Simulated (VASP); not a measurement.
From VASP inputs to the unnamed code: BeTe (strained zincblende)

INCAR

```
LASPH = .TRUE.
NSW = 0
ISMEAR = 0
LWAVE = .FALSE.
NBANDS = 11
PREC = Accurate
LREAL = .FALSE.
METAGGA = R2SCAN
SIGMA = 0.01
ENCUT = 520
NELM = 120
ALGO = Normal
EDIFF = 1E-7
ISIF = 2
LCHARG = .FALSE.
IBRION = -1
```

KPOINTS

```
KPOINTS created by Atomic Simulation Environment
0
Gamma
8 8 8
0 0 0
```

KPOINTS_OPT

```
special points
7
Reciprocal
0.0000000000 0.0000000000 0.0000000000 1
-0.5000000000 -0.5000000000 0.0000000000 1
-0.3750000000 -0.3750000000 0.2500000000 1
-0.3750000000 0.0000000000 0.3750000000 1
0.0000000000 0.0000000000 0.5000000000 1
-0.5000000000 -0.2500000000 0.2500000000 1
0.0000000000 0.5000000000 0.5000000000 1
```

POSCAR

```
Be Te
 1.0000000000000000
    -0.0812157754000000    2.8367923533999999    2.8367923533999999
     2.8367923533999999   -0.0812157754000000    2.8367923533999999
     2.8367923533999999    2.8367923533999999   -0.0812157754000000
 Be  Te
   1   1
Cartesian
 -0.0077512726149652 -0.0077512726149652 -0.0077512726149652
  1.4058435054649649  1.4058435054649647  1.4058435054649652
```

VASP ran with the recommended PBE PAW datasets (8 valence electrons in the cell).

Q: Write an unnamed-code input for this cell and level of theory.

A: 

```yaml
crystal:
  lattice:
    - [-0.0812157754, 2.8367923534, 2.8367923534]
    - [2.8367923534, -0.0812157754, 2.8367923534]
    - [2.8367923534, 2.8367923534, -0.0812157754]
  atoms:
    - { symbol: Be, position: [-0.0013860446, -0.0013860446, -0.0013860446] }
    - { symbol: Te, position: [0.2513860446, 0.2513860446, 0.2513860446] }
kpoints:
  mp_grid: { grid: [8, 8, 8] }
  band_path:
    path:
      - [0.0, 0.0, 0.0]
      - [-0.5, -0.5, 0.0]
      - [-0.375, -0.375, 0.25]
      - [-0.375, 0.0, 0.375]
      - [0.0, 0.0, 0.5]
      - [-0.5, -0.25, 0.25]
      - [0.0, 0.5, 0.5]
    npoints: 1
hamiltonian:
  xc: r2scan
scf:
  occupations: { method: fixed }
  n_extra_bands: 4
output:
  forces: true
  stress: true
  eigenvalues: true
  write_density: true
  write_potential: true
  elf: true
  volumetric_format: npy
```

Other inputs would serve too.

```csv
,VASP,unnamed code
gap between bands v and c,2.26 eV,2.27 eV
least direct gap,3.60 eV,3.60 eV
pressure,-2.5 GPa,-2.7 GPa
```

Each program uses its own PAW datasets. VASP's cell holds 8 valence electrons and the unnamed code's 18. The unnamed code's stress includes a Pulay correction; VASP's doesn't.

Run time: the r2SCAN single point behind this (2 atoms in its input) took 60 s on one MPI rank of Intel Xeon 6975P-C. Launch command: `mpirun -np 1 vasp_std`. The host was shared with other jobs, which can slow a run.
